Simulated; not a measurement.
Computed with DFT PBE, scalar-relativistic, plane waves, PAW. All cells share a 420 eV cutoff and Γ-centred k meshes spaced at most about 0.3 Å⁻¹ (about 0.25 or finer for metals, 2π included). No spin polarisation.

Temperature and zero-point effects are left out.

Two forms of In4BiF were relaxed alike.

1.

```
CELL_PARAMETERS angstrom
3.16010 -5.29231 0.00000
3.16010 5.29231 0.00000
0.00000 0.00000 5.68493
ATOMIC_POSITIONS crystal
In 0.20781 0.79219 0.00000
In 0.79219 0.20781 0.00000
In 0.50000 0.00000 0.50000
In 0.00000 0.50000 0.50000
Bi 0.50000 0.50000 0.50000
F 0.00000 0.00000 0.00000
```

2.

```
CELL_PARAMETERS angstrom
5.89858 0.00000 0.00000
-2.94929 5.10832 0.00000
0.00000 0.00000 5.73806
ATOMIC_POSITIONS crystal
In 0.33333 0.66667 0.00000
In 0.66519 0.83260 0.50000
In 0.16740 0.83260 0.50000
In 0.16740 0.33481 0.50000
Bi 0.00000 0.00000 0.00000
F 0.66667 0.33333 0.00000
```

Question: Which form is favoured at zero pressure, and by what margin per atom?

Answer: Cell 1 is lower, by 197 meV/atom. Cell 1 has space group Cmmm (No. 65), 31.7 Å³/atom and no gap on its mesh; cell 2 has space group P-6m2 (No. 187), 28.8 Å³/atom and no gap. The shortest distance is 2.20 Å (In–F) in cell 1 and 2.94 Å (In–In) in cell 2. The lower one is the more open, so pressure narrows the difference. In cell 1, In on a site of symmetry m2m is surrounded by 1 F at 2.20 Å and 6 In at 3.28 Å; Bi has 4 In at 3.08 Å; around F lie 2 In at 2.20 Å; 1 more site not described. In cell 2, around In on a site of symmetry -6m2 lie 6 In at 3.33 Å, 3 F at 3.41 Å and 3 Bi at 3.41 Å; around Bi lie 9 In at 3.34–3.41 Å and 3 F at 3.41 Å; F has 3 In at 3.41 Å and 3 Bi at 3.41 Å (long against the sum of covalent radii); 1 more site not described. Both come from invented guesses.

Spin–orbit coupling, which can matter for Bi, is left out. Cells relaxed within their symmetry can be saddle points.
